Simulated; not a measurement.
Structure relaxation of CoSn₂

Computed with DFT PBE, scalar-relativistic, plane waves, PAW. Cutoff 420 eV, Γ-centred k mesh, Gaussian smearing, collinear spin, first started from parallel moments.

The start puts CoSn₂ on the AlB2 structure type (P6/mmm, No. 191), with Co in place of Al, Sn in place of B, at a guessed volume.

```
Co Sn
1.0
     3.85509    0.00000    0.00000
    -1.92755    3.33861    0.00000
     0.00000    0.00000    4.16247
Co Sn
1 2
Direct
  0.00000 0.00000 0.00000
  0.33333 0.66667 0.50000
  0.66667 0.33333 0.50000
```

Cell and atoms relax at zero pressure; the relaxation can't lower the symmetry of the start. After a coarse first stage the cell is made exact in the group found at 0.06 Å.

Energies over the elements count from the elements' standard structures at the same level, with no empirical corrections.

Which crystal results?

It keeps P6/mmm (No. 191), but not the shape of the type it started on. Conventional cell: a = 5.093 Å, c = 2.922 Å. Around Co lie 2 Co at 2.92 Å and 12 Sn at 3.28 Å; Sn is coordinated by 5 Sn at 2.92–2.94 Å and 6 Co at 3.28 Å.

```xyz
3
Lattice="5.0935 0.0000 0.0000 -2.5467 4.4111 0.0000 0.0000 0.0000 2.9217" Properties=species:S:1:pos:R:3 pbc="T T T"
Co    0.0000    0.0000    0.0000
Sn    0.0000    2.9407    1.4609
Sn    2.5467    1.4704    1.4609
```

What are its volume, energy, gap and moment?

The volume per atom is 21.88 Å³ and the density is 7.50 g/cm³. The energy over the elements is 0.67 eV/atom and the gap on the 12×12×16 mesh is 0 eV (a metal). The net moment per atom is 0.64 μB. The largest site moment is 1.85 μB.

The final run used a 12×12×16 mesh on its 3-atom cell and 0.10 eV smearing. For metals, differences of a few meV/atom aren't resolved. Symmetry constrained the relaxation, so the result can be a saddle point. The steps took about 2.7 core-minutes in all.